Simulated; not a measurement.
**Mg₃Cd₂O₅: rattling a relaxed structure**

It was reached by relaxing an invented guess, and it needn't be the stable form of this composition.

Computed with an electronic-structure code, DFT PBE, scalar-relativistic, plane waves, PAW. Plane waves to 420 eV, a k mesh through Γ of 12×12×12 on the computed 10-atom cell and Gaussian smearing (0.02 eV); no spin polarisation.

The cell below (10 atoms, space group I4/mmm (No. 139)) is relaxed within its symmetry.

```
Mg Cd O
1.0
    -1.59436    1.59436   11.26750
     1.59436   -1.59436   11.26750
     1.59436    1.59436  -11.26750
Mg Cd O
3 2 5
Cartesian
  0.0000 0.0000 20.4605
  0.0000 0.0000 11.2675
  0.0000 0.0000 2.0745
  0.0000 0.0000 15.6649
  0.0000 0.0000 6.8701
  0.0000 0.0000 0.0000
  0.0000 0.0000 13.3121
  0.0000 0.0000 4.2737
  0.0000 0.0000 18.2613
  0.0000 0.0000 9.2229
```

For the test it was strained at random (σ = 1.5 % a component), the atoms were moved at random (σ = 0.05 Å), and all was relaxed again on a coarse 4×4×4 mesh (in the run’s order of axes) with 0.10 eV smearing, with no symmetry imposed.

Question: Is the structure stable against such a distortion?

Answer: It returns, within 1 meV/atom of the unmoved cell on that mesh and with the same symmetry when read at 0.1 Å. No instability shows in this cell; modes of other wave vectors, which need another repeat, aren't tested.

Wall-clock times with 10 atoms in the input, where recorded: PBE single point, 1.2 s; PBE cell relaxation (2 runs), 35 to 36 s each. They ran on 4 threads of Intel Xeon at 2.6 GHz (Ice Lake). Launch command: `dft run input.yaml --threads 4 --pin off --max-ram 8192MiB --backend cpu --events-out ev --progress --plain --runs-dir out`. Each time covers all that its run computed. The hosts were shared, and the program was a development build.
